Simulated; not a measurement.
## Be₂ZnO₃: rattling a relaxed structure

It was reached by relaxing an invented guess, and it needn't be the stable form of this composition.

Method: DFT PBE, scalar-relativistic, plane waves, PAW. Settings: cutoff 420 eV, Γ-centred mesh 6×6×6 on the computed 12-atom cell, Gaussian smearing of 0.02 eV; no spin polarisation.

The cell below (12 atoms, space group Cmc2_1 (No. 36)) is relaxed within its symmetry.

```xyz
12
Lattice="4.3601 -2.5057 0.0000 4.3601 2.5057 0.0000 0.0000 0.0000 4.6341" Properties=species:S:1:pos:R:3 pbc="T T T"
Be    1.5155    0.8024    2.3218
Be    7.2047    0.8024    2.3218
Be    7.2047   -0.8024    0.0048
Be    1.5155   -0.8024    0.0048
Zn    4.3601    0.9026    2.2793
Zn    4.3601   -0.9026    4.5964
O     1.6756    0.7195    3.9886
O     4.3601    1.0830    4.2895
O     7.0445    0.7195    3.9886
O     4.3601   -1.0830    1.9724
O     7.0445   -0.7195    1.6715
O     1.6756   -0.7195    1.6715
```

For the test it was strained at random (σ = 1.5 % a component), the atoms were moved at random (σ = 0.10 Å), and all was relaxed again on a coarse 4×4×4 mesh (in the run’s order of axes) with 0.10 eV smearing, with no symmetry imposed.

Question: What happens?

Answer: It returns, within 1 meV/atom of the unmoved cell on that mesh and with the same symmetry when read at 0.1 Å. So it is stable against the distortions that fit this cell and that this random move excites. Modes that don't fit the cell aren't tested.

Wall time of the runs with 12 atoms in the input, where recorded: PBE single point, 17 s; PBE cell relaxation (2 runs), 2.3 to 4.7 min each. They ran on one thread of Intel Xeon at 2.5 GHz (Skylake/Cascade Lake). Launch command: `dft run input.yaml --threads 1 --pin off --max-ram 2560MiB --backend cpu --events-out ev --progress --plain --runs-dir out`. This isn't a like-for-like benchmark. The hosts were shared, and the program was a development build.
